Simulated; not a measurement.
# YHg (110): what the settings of a slab run do

How much do vacuum, thickness, mesh, cutoff and the like matter for a slab of YHg (110)? Settings are changed run by run, sound or not.

Method: DFT PBE, scalar-relativistic, plane waves, PAW.

3 further runs of the same task are left out: 2 that didn't finish, 1 set aside as unsound or not needed.

### Step 1. The system as given

Symmetry: Pmma, No. 51, orthorhombic system. The conventional cell has a = 5.271 Å, b = 3.727 Å, c = 22.907 Å, α = 90.00°, β = 90.00°, γ = 90.00°. Around Y (site symmetry mm2) lie 6 Hg at 3.23 Å. Around Hg (site symmetry mm2) lie 6 Y at 3.23 Å. Y (site symmetry mm2) is surrounded by 8 Hg at 3.23 Å. Hg (site symmetry mm2) has 8 Y at 3.23 Å as nearest neighbours.

Coordinates:

```xyz
8
Lattice="3.7274 0.0000 0.0000 0.0000 5.2714 0.0000 0.0000 0.0000 22.9070" Properties=species:S:1:pos:R:3 pbc="T T T"
Y     0.0000    2.6357    7.5000
Hg    1.8637    0.0000    7.5000
Y     0.0000    0.0000   10.1357
Hg    1.8637    2.6357   10.1357
Y     0.0000    2.6357   12.7714
Hg    1.8637    0.0000   12.7714
Y     0.0000    0.0000   15.4070
Hg    1.8637    2.6357   15.4070
```

It is a (110) slab, 7.9 Å thick as cut, with 15 Å of vacuum; its outer planes are YHg (top) and YHg (bottom), with the atoms at the bulk's places. The base run, made before with the input below, converged in 9 cycles: energy -70650.4658 eV, largest force 0.081 eV/Å, work function 3.60 eV.

Contents of input.yaml:

```yaml
crystal:
  lattice:
    - [3.7274121582, 0.0, 0.0]
    - [0.0, 5.2713568266, 0.0]
    - [0.0, 0.0, 22.90703524]
  atoms:
    - { symbol: "Y", position: [0.0, 0.5, 0.3274103314] }
    - { symbol: Hg, position: [0.5, 0.0, 0.3274103314] }
    - { symbol: "Y", position: [0.0, 0.0, 0.4424701105] }
    - { symbol: Hg, position: [0.5, 0.5, 0.4424701105] }
    - { symbol: "Y", position: [0.0, 0.5, 0.5575298895] }
    - { symbol: Hg, position: [0.5, 0.0, 0.5575298895] }
    - { symbol: "Y", position: [0.0, 0.0, 0.6725896686] }
    - { symbol: Hg, position: [0.5, 0.5, 0.6725896686] }
basis:
  ecutwfc: 420
kpoints:
  mp_grid: { grid: [9, 7, 1] }
hamiltonian:
  xc: pbe
scf:
  occupations: { method: gaussian, width: 0.1 }
output:
  forces: true
  eigenvalues: true
  write_density: true
  write_potential: true
  elf: true
  volumetric_format: npy
efield:
  axis: 3
  dipole_correction: true
  ramp_width: 0.04
```

### Step 2. Setting: k mesh 9×7×3

The cell repeats along c, and a dipole correction in the vacuum removes the field between the copies.

input.yaml, as its differences from that of step 1:

```diff
@@ -17,3 +17,3 @@
 kpoints:
-  mp_grid: { grid: [9, 7, 1] }
+  mp_grid: { grid: [9, 7, 3] }
 hamiltonian:
@@ -24,7 +24,4 @@
   forces: true
+  stress: true
   eigenvalues: true
-  write_density: true
-  write_potential: true
-  elf: true
-  volumetric_format: npy
 efield:
```

Launch:

```console
$ dft run input.yaml --threads 2 --pin off --max-ram 5632MiB --backend cpu --events-out ev --progress --plain --runs-dir out
```

The log of the run, cut to the lines that bear on the results:

```text
Warning: RAYON_NUM_THREADS=2 ignored (pool sized by the plan → 2); use --threads N
[...]
Pseudopotentials: kind: paw
Pseudopotential: Y, paw, valence charge 11, recommended cutoff 420 eV (normal), Y.paw
Pseudopotential: Hg, paw, valence charge 20, recommended cutoff 420 eV (normal), Hg.paw
Functional definition: PBE
[...]
Crystal: 8 atoms, lattice volume = 450.089 Å³
Basis set: ecut = 420 eV, 8821 PW (Γ), exchange–correlation on 50×72×320 points (8 copies of the dense FFT grid, shifted against one another)
Bands: 75, of which v1, the nominal top of the filled ones, is band 62 counted from 1 (61 counted from 0)
Symmetry: 4 space group operations
k-points: 40 of 189 (time reversal used)
[...]
SCF iter   1: F=—  HF=-70650.498061 eV  |F-HF|=—  |Δ(HF+E_count)|=         —  Δρ=1.71e-3  dr2=4.28e-2  ethr=1.77e-3  p=-0.000 e·Å  D=-6.97e-14 V/Å  ΔV_dip=0.00 eV  dr2_dipole=8.24e-11  V_vac-E_F(+/−)=3.50/3.50 eV  ⟨swp⟩=8.0  Hψ=12219  notcnv=0
[...]
SCF iter   9: F=-70650.497865 eV  HF=-70650.497865 eV  |F-HF|=1.06e-8  |Δ(HF+E_count)|=   6.53e-9  Δρ=1.40e-6  dr2=2.19e-8  ethr=8.06e-11  p=-0.000 e·Å  D=-3.07e-9 V/Å  ΔV_dip=0.00 eV  dr2_dipole=5.20e-14  V_vac-E_F(+/−)=3.60/3.60 eV  ⟨swp⟩=11.7  Hψ=11837  notcnv=0
[...]
SCF converged after 9 iterations
Free energy (F): -70650.497865 eV
[...]
E sigma→0 (E₀):  -70650.465833 eV
Entropy (-TS):   -0.064062 eV (-8.008 meV/atom)
Fermi energy:    4.283130 eV
Dipole field:    D = 0.000000 V/Å  (p = 0.000001 e·Å, saw-weighted, corrected)
Work function:   Φ+ = 3.6032 eV   Φ− = 3.6032 eV
Levels:          The Fermi level and band energies are counted from a zero that moves with the ramp; work functions are not
[...]
--- Forces (eV/Å), atoms counted from 1 ---
  atom   1  Y     -0.00000000    -0.00000000     0.08070946
  atom   2  Hg    -0.00000000     0.00000000     0.03313694
  atom   3  Y     -0.00000000    -0.00000000     0.03149200
  atom   4  Hg     0.00000000    -0.00000000    -0.04405668
  atom   5  Y      0.00000000     0.00000000    -0.03149207
  atom   6  Hg    -0.00000000     0.00000000     0.04405660
  atom   7  Y      0.00000000     0.00000000    -0.08070939
  atom   8  Hg     0.00000000    -0.00000000    -0.03313683
[...]
--- Stress (GPa, compression-positive) ---
       -0.877802      -0.000000       0.000000
       -0.000000      -1.480412      -0.000000
        0.000000      -0.000000      -0.308644
  P = ⅓ Tr σ = -0.8890 GPa (-8.890 kbar)
--- Band table (eV; the first three rows and the last of 40) ---
[...]
```

It took 76 s on 2 threads of Arm Neoverse V1, shared host; peak memory 1.3 GiB.

Read from this run: work function 3.60 eV.

### Step 3. Setting: the slab 1 repeat of the bulk cell thicker

Contents of input.yaml:

```yaml
crystal:
  lattice:
    - [3.7274121582, 0.0, 0.0]
    - [0.0, 5.2713568266, 0.0]
    - [0.0, 0.0, 25.5427136533]
  atoms:
    - { symbol: "Y", position: [0.0, 0.5, 0.2936258105] }
    - { symbol: Hg, position: [0.5, 0.0, 0.2936258105] }
    - { symbol: "Y", position: [0.0, 0.0, 0.3968129053] }
    - { symbol: Hg, position: [0.5, 0.5, 0.3968129053] }
    - { symbol: "Y", position: [0.0, 0.5, 0.5] }
    - { symbol: Hg, position: [0.5, 0.0, 0.5] }
    - { symbol: "Y", position: [0.0, 0.0, 0.6031870947] }
    - { symbol: Hg, position: [0.5, 0.5, 0.6031870947] }
    - { symbol: "Y", position: [0.0, 0.5, 0.7063741895] }
    - { symbol: Hg, position: [0.5, 0.0, 0.7063741895] }
basis:
  ecutwfc: 420
kpoints:
  mp_grid: { grid: [9, 7, 1] }
hamiltonian:
  xc: pbe
scf:
  occupations: { method: gaussian, width: 0.1 }
output:
  forces: true
  stress: true
  eigenvalues: true
  write_density: true
  write_potential: true
  elf: true
  volumetric_format: npy
efield:
  axis: 3
  dipole_correction: true
  ramp_width: 0.04
```

Launch:

```console
$ dft run input.yaml --threads 2 --pin off --max-ram 5632MiB --backend cpu --events-out ev --progress --plain --runs-dir out
```

The log of the run, cut to the lines that bear on the results:

```text
Warning: RAYON_NUM_THREADS=2 ignored (pool sized by the plan → 2); use --threads N
[...]
[... 4 set-up lines as earlier in the session ...]
[...]
Crystal: 10 atoms, lattice volume = 501.877 Å³
Basis set: ecut = 420 eV, 9825 PW (Γ), exchange–correlation on 50×72×360 points (8 copies of the dense FFT grid, shifted against one another)
Bands: 93, of which v1, the nominal top of the filled ones, is band 78 counted from 1 (77 counted from 0)
[... 1 set-up line as earlier in the session ...]
k-points: 20 of 63
[...]
SCF iter   1: F=—  HF=-88313.721267 eV  |F-HF|=—  |Δ(HF+E_count)|=         —  Δρ=2.03e-3  dr2=5.05e-2  ethr=1.77e-3  p=0.000 e·Å  D=1.07e-13 V/Å  ΔV_dip=-0.00 eV  dr2_dipole=8.80e-9  V_vac-E_F(+/−)=3.51/3.51 eV  ⟨swp⟩=7.8  Hψ=7445  notcnv=0
[...]
WARN: The output density's exchange-correlation potential varies sharply where the density is thin. Do not read a vacuum level from v_tot or v_xc, or from such a field of the output density. On a cell that repeats whose density bears no net charge and no dipole along the vacuum's axis use [...]
SCF converged after 8 iterations
Free energy (F): -88313.717657 eV
[...]
E sigma→0 (E₀):  -88313.698018 eV
Entropy (-TS):   -0.039279 eV (-3.928 meV/atom)
Fermi energy:    5.192255 eV
Dipole field:    D = 0.000000 V/Å  (p = 0.000001 e·Å, saw-weighted, corrected)
Work function:   Φ+ = 3.6413 eV   Φ− = 3.6414 eV
Levels:          The Fermi level and band energies are counted from a zero that moves with the ramp; work functions are not
[...]
--- Forces (eV/Å), atoms counted from 1 ---
  atom   1  Y      0.00000000     0.00000000     0.13052925
  atom   2  Hg     0.00000000     0.00000000     0.06630945
  atom   3  Y      0.00000000    -0.00000000    -0.04574628
  atom   4  Hg     0.00000000    -0.00000000    -0.14540358
  atom   5  Y      0.00000000     0.00000000     0.00000003
  atom   6  Hg     0.00000000     0.00000000     0.00000001
  atom   7  Y      0.00000000     0.00000000     0.04574630
  atom   8  Hg     0.00000000     0.00000000     0.14540361
[...]
--- Stress (GPa, compression-positive) ---
       -0.768279      -0.000000       0.000000
       -0.000000      -1.295411      -0.000000
        0.000000      -0.000000      -0.340854
  P = ⅓ Tr σ = -0.8015 GPa (-8.015 kbar)
--- Band table (eV; the first three rows and the last of 20) ---
[...]
```

Run time: 81 s. Hardware: 2 threads of Arm Neoverse V1, shared host; peak memory 1.2 GiB.

From the log: work function 3.64 eV.

### Step 4. Try: at most 2 SCF cycles

Contents of input.yaml:

```yaml
crystal:
  lattice:
    - [3.7274121582, 0.0, 0.0]
    - [0.0, 5.2713568266, 0.0]
    - [0.0, 0.0, 22.90703524]
  atoms:
    - { symbol: "Y", position: [0.0, 0.5, 0.3274103314] }
    - { symbol: Hg, position: [0.5, 0.0, 0.3274103314] }
    - { symbol: "Y", position: [0.0, 0.0, 0.4424701105] }
    - { symbol: Hg, position: [0.5, 0.5, 0.4424701105] }
    - { symbol: "Y", position: [0.0, 0.5, 0.5575298895] }
    - { symbol: Hg, position: [0.5, 0.0, 0.5575298895] }
    - { symbol: "Y", position: [0.0, 0.0, 0.6725896686] }
    - { symbol: Hg, position: [0.5, 0.5, 0.6725896686] }
basis:
  ecutwfc: 420
kpoints:
  mp_grid: { grid: [9, 7, 1] }
hamiltonian:
  xc: pbe
scf:
  occupations: { method: gaussian, width: 0.1 }
  max_iter: 2
output:
  forces: true
  stress: true
  eigenvalues: true
efield:
  axis: 3
  dipole_correction: true
  ramp_width: 0.04
```

Launch:

```console
$ dft run input.yaml --threads 2 --pin off --max-ram 5632MiB --backend cpu --events-out ev --progress --plain --runs-dir out
```

The log of the run:

```text
Warning: RAYON_NUM_THREADS=2 ignored (pool sized by the plan → 2); use --threads N
Engine: dft, aarch64-unknown-linux-gnu
[... 4 set-up lines as earlier in the session ...]
  parameter kappa = 0.804
  parameter beta = 0.06672455060314922
  exchange = pbe_x(kappa = kappa, mu = beta*pi^2/3)
  correlation = pbe_c(beta = beta)
Crystal: 8 atoms, lattice volume = 450.089 Å³
Basis set: ecut = 420 eV, 8821 PW (Γ), exchange–correlation on 50×72×320 points (8 copies of the dense FFT grid, shifted against one another)
Bands: 75, of which v1, the nominal top of the filled ones, is band 62 counted from 1 (61 counted from 0)
[... 1 set-up line as earlier in the session ...]
k-points: 20 of 63
Non-local potential: Y, projectors of the file, l = 0: 3, l = 1: 2, l = 2: 2, l = 3: 1
Non-local potential: Hg, projectors of the file, l = 0: 3, l = 1: 2, l = 2: 2, l = 3: 1
PAW form: soft (Blöchl's): semilocal exchange-correlation on the pseudo side does not see the compensation charge
PAW one-centre angular grid: Y, 590 points (default); XC on 64 Gauss nodes
PAW one-centre angular grid: Hg, 590 points (default); XC on 64 Gauss nodes
Initial density: superposition of atomic densities (neutral atoms: chi_scale 0, normalization atom), corrected by the library's trained network
Initial wavefunctions: pseudopotential atomic-orbital guess
Functional: x = pbe(κ = 0.804, μ = 0.2195149727645171), c = pbe(β = 0.06672455060314922)
SCF iter   1: F=—  HF=-70650.499116 eV  |F-HF|=—  |Δ(HF+E_count)|=         —  Δρ=1.73e-3  dr2=4.37e-2  ethr=1.77e-3  p=-0.000 e·Å  D=-6.97e-14 V/Å  ΔV_dip=0.00 eV  dr2_dipole=4.16e-17  V_vac-E_F(+/−)=3.50/3.50 eV  ⟨swp⟩=7.0  Hψ=14682  notcnv=0
efield: sawtooth ramp at fractional position 0.9800 (placed from the atoms, in the widest stretch of the axis that holds none; the zero of the levels goes with the place), width 0.0400; the density the first Hamiltonian is built on has a dipole p = -0.000 e·Å; the dipole correction subtracts the counter field D = -6.97e-14 V/Å, which shifts the + side's vacuum level by +0.00 eV against the − side's; the planar-averaged density in the ramp window peaks in size at 1.7e-5 e/Å³
preconditioner: auto → LDOS  [metal: Δε(μ)=0.012 eV  Ē_g=7.053 eV  σ=0.100 eV  W_gap=0.07  n_scr=84 (ndim 8)  ℏωp=13.6 eV  f_vac=0.483  D(μ)=12.91/eV (n_scr^D=96)  β→1.0]
SCF iter   2: F=—  HF=-70650.499223 eV  |F-HF|=—  |Δ(HF+E_count)|=   1.07e-4  Δρ=1.04e-3  dr2=6.29e-3  ethr=3.53e-5  p=-0.000 e·Å  D=-1.16e-8 V/Å  ΔV_dip=0.00 eV  dr2_dipole=3.28e-13  V_vac-E_F(+/−)=3.56/3.56 eV  ⟨swp⟩=6.2  Hψ=8944  notcnv=0
Error: did not converge after 2 iterations: dr2 = 6.29e-3 (threshold 1.00e-7), under the density mixer `msr1`, which `scf.mixing.algorithm: auto` chose by the deck's other keys (type `scf.mixing.algorithm: msr1` to keep it); raise `scf.max_iter`, which need not help a stalled SCF, or adjust the mixing (`scf.mixing`) or, under a smearing, its width (`scf.occupations.width`, in either direction: another width is another result); this SCF holds its density and magnetisation to the symmetry operations that it keeps, and cannot end on a state that breaks one of them: if the state sought breaks one, re-run with `crystal.symmetry.detect: false`, without `crystal.symmetry.time_reversal: true`, on a non-collinear deck whose state breaks time reversal, with `crystal.symmetry.time_reversal: false` beside it (there exact exchange or a DFT+U term alone can polarise the run; a magnetic state wants starting moments), where the deck allows it (that run may end on another state, and need not converge either); this run sums exchange and correlation on more points than the dense box has (`basis.xc_grid`), where a deck that converges on the dense box may not converge: try another level (where the key is left out runs that use forces, runs that use the stress, dielectric runs by a finite field, finite-displacement phonons, runs of phonons.displacement_patterns under a GGA or a meta-GGA, phonons by method: dfpt, dielectric runs by the response, runs on support functions, runs on PAW files under a meta-GGA or a hybrid on one, runs at kind: all_electron or under a hybrid on a GGA, runs under a text's formulas of a gradient, and runs on PAW files that evaluate rPW86 or Becke's exchange or LYP's correlation can take a finer level, which can go by the root key accuracy; a number is taken as typed), or, where it is served, `1`, the dense box, on which forces and the stress change with where the atoms sit on the grid; a lower level also moves a field's Born charges, by the response (dielectric, § Limitations, in the input reference) or by a finite field; under a meta-GGA, try another mixer (`scf.mixing.algorithm: anderson` or `broyden`); mind that the stability of the state on which such a run converges can go unchecked at the default of `scf.lower_state_search`; see `basis.xc_grid`, Limitations — the other mixer that `auto` picks from is left to try (`scf.mixing.algorithm: broyden`); it can need more iterations, either can converge an SCF that the other leaves open, and the two can end on different states; the input reference at `scf.mixing.algorithm` says more, and from which start to try it
```

Wall time 30 s (2 threads of Arm Neoverse V1, shared host); peak memory 0.9 GiB.

The run did not end at a result.

### Step 5. Changed: cutoff 700 eV

input.yaml, as its differences from that of step 4:

```diff
@@ -15,3 +15,3 @@
 basis:
-  ecutwfc: 420
+  ecutwfc: 700
 kpoints:
@@ -22,3 +22,2 @@
   occupations: { method: gaussian, width: 0.1 }
-  max_iter: 2
 output:
```

Launch:

```console
$ dft run input.yaml --threads 2 --pin off --max-ram 5632MiB --backend cpu --events-out ev --progress --plain --runs-dir out
```

The log of the run, cut to the lines that bear on the results:

```text
Warning: RAYON_NUM_THREADS=2 ignored (pool sized by the plan → 2); use --threads N
[...]
[... 4 set-up lines as earlier in the session ...]
[...]
Crystal: 8 atoms, lattice volume = 450.089 Å³
Basis set: ecut = 700 eV, 18833 PW (Γ), exchange–correlation on 72×96×400 points (8 copies of the dense FFT grid, shifted against one another)
Bands: 75, of which v1, the nominal top of the filled ones, is band 62 counted from 1 (61 counted from 0)
[... 1 set-up line as earlier in the session ...]
k-points: 20 of 63
[...]
SCF iter   1: F=—  HF=-70650.508136 eV  |F-HF|=—  |Δ(HF+E_count)|=         —  Δρ=1.74e-3  dr2=4.30e-2  ethr=1.77e-3  p=-0.000 e·Å  D=-1.21e-13 V/Å  ΔV_dip=0.00 eV  dr2_dipole=1.73e-8  V_vac-E_F(+/−)=3.50/3.50 eV  ⟨swp⟩=7.7  Hψ=6114  notcnv=0
[...]
Fermi energy:    4.282967 eV
Dipole field:    D = -0.000000 V/Å  (p = -0.000001 e·Å, saw-weighted, corrected)
Work function:   Φ+ = 3.6034 eV   Φ− = 3.6034 eV
Levels:          The Fermi level and band energies are counted from a zero that moves with the ramp; work functions are not
[...]
--- Forces (eV/Å), atoms counted from 1 ---
  atom   1  Y     -0.00000000     0.00000000     0.08080112
  atom   2  Hg    -0.00000000     0.00000000     0.03324682
  atom   3  Y     -0.00000000    -0.00000000     0.03153272
  atom   4  Hg     0.00000000     0.00000000    -0.04406978
  atom   5  Y      0.00000000    -0.00000000    -0.03153265
  atom   6  Hg    -0.00000000     0.00000000     0.04406972
  atom   7  Y      0.00000000    -0.00000000    -0.08080136
  atom   8  Hg     0.00000000    -0.00000000    -0.03324667
[...]
--- Stress (GPa, compression-positive) ---
       -0.878570      -0.000000       0.000000
       -0.000000      -1.481211      -0.000000
        0.000000      -0.000000      -0.309269
  P = ⅓ Tr σ = -0.8897 GPa (-8.897 kbar)
--- Band table (eV; the first three rows and the last of 20) ---
[...]
```

Run time: 73 s. Hardware: 2 threads of Arm Neoverse V1, shared host; peak memory 1.7 GiB.

From the log: work function 3.60 eV.

### Step 6. Changed: vacuum of 22 Å

Contents of input.yaml:

```yaml
crystal:
  lattice:
    - [3.7274121582, 0.0, 0.0]
    - [0.0, 5.2713568266, 0.0]
    - [0.0, 0.0, 29.90703524]
  atoms:
    - { symbol: "Y", position: [0.0, 0.5, 0.3678064346] }
    - { symbol: Hg, position: [0.5, 0.0, 0.3678064346] }
    - { symbol: "Y", position: [0.0, 0.0, 0.4559354782] }
    - { symbol: Hg, position: [0.5, 0.5, 0.4559354782] }
    - { symbol: "Y", position: [0.0, 0.5, 0.5440645218] }
    - { symbol: Hg, position: [0.5, 0.0, 0.5440645218] }
    - { symbol: "Y", position: [0.0, 0.0, 0.6321935654] }
    - { symbol: Hg, position: [0.5, 0.5, 0.6321935654] }
basis:
  ecutwfc: 420
kpoints:
  mp_grid: { grid: [9, 7, 1] }
hamiltonian:
  xc: pbe
scf:
  occupations: { method: gaussian, width: 0.1 }
output:
  forces: true
  stress: true
  eigenvalues: true
  write_density: true
  write_potential: true
  elf: true
  volumetric_format: npy
efield:
  axis: 3
  dipole_correction: true
  ramp_width: 0.04
```

Launch:

```console
$ dft run input.yaml --threads 2 --pin off --max-ram 5632MiB --backend cpu --events-out ev --progress --plain --runs-dir out
```

The log of the run, cut to the lines that bear on the results:

```text
[...]
WARN: The output density's exchange-correlation potential varies sharply where the density is thin. Do not read a vacuum level from v_tot or v_xc, or from such a field of the output density. On a cell that repeats whose density bears no net charge and no dipole along the vacuum's axis use [...]
SCF converged after 9 iterations
Free energy (F): -70650.497861 eV
[...]
E sigma→0 (E₀):  -70650.465830 eV
Entropy (-TS):   -0.064062 eV (-8.008 meV/atom)
Fermi energy:    2.437246 eV
Dipole field:    D = -0.000001 V/Å  (p = -0.000003 e·Å, saw-weighted, corrected)
Work function:   Φ+ = 3.6033 eV   Φ− = 3.6033 eV
Levels:          The Fermi level and band energies are counted from a zero that moves with the ramp; work functions are not
[...]
--- Forces (eV/Å), atoms counted from 1 ---
  atom   1  Y      0.00000000     0.00000000     0.08069993
  atom   2  Hg     0.00000000     0.00000000     0.03312820
  atom   3  Y      0.00000000     0.00000000     0.03149338
  atom   4  Hg     0.00000000     0.00000000    -0.04404994
  atom   5  Y      0.00000000     0.00000000    -0.03149300
  atom   6  Hg     0.00000000     0.00000000     0.04405036
  atom   7  Y      0.00000000     0.00000000    -0.08070012
  atom   8  Hg     0.00000000     0.00000000    -0.03312835
[...]
--- Stress (GPa, compression-positive) ---
       -0.672356       0.000000       0.000000
        0.000000      -1.133913       0.000000
        0.000000       0.000000      -0.236378
  P = ⅓ Tr σ = -0.6809 GPa (-6.809 kbar)
--- Band table (eV; the first three rows and the last of 20) ---
[...]
```

It took 65 s on 2 threads of Arm Neoverse V1, shared host; peak memory 1.2 GiB.

Read from this run: work function 3.60 eV.

(Continued in part 2 of 2.)
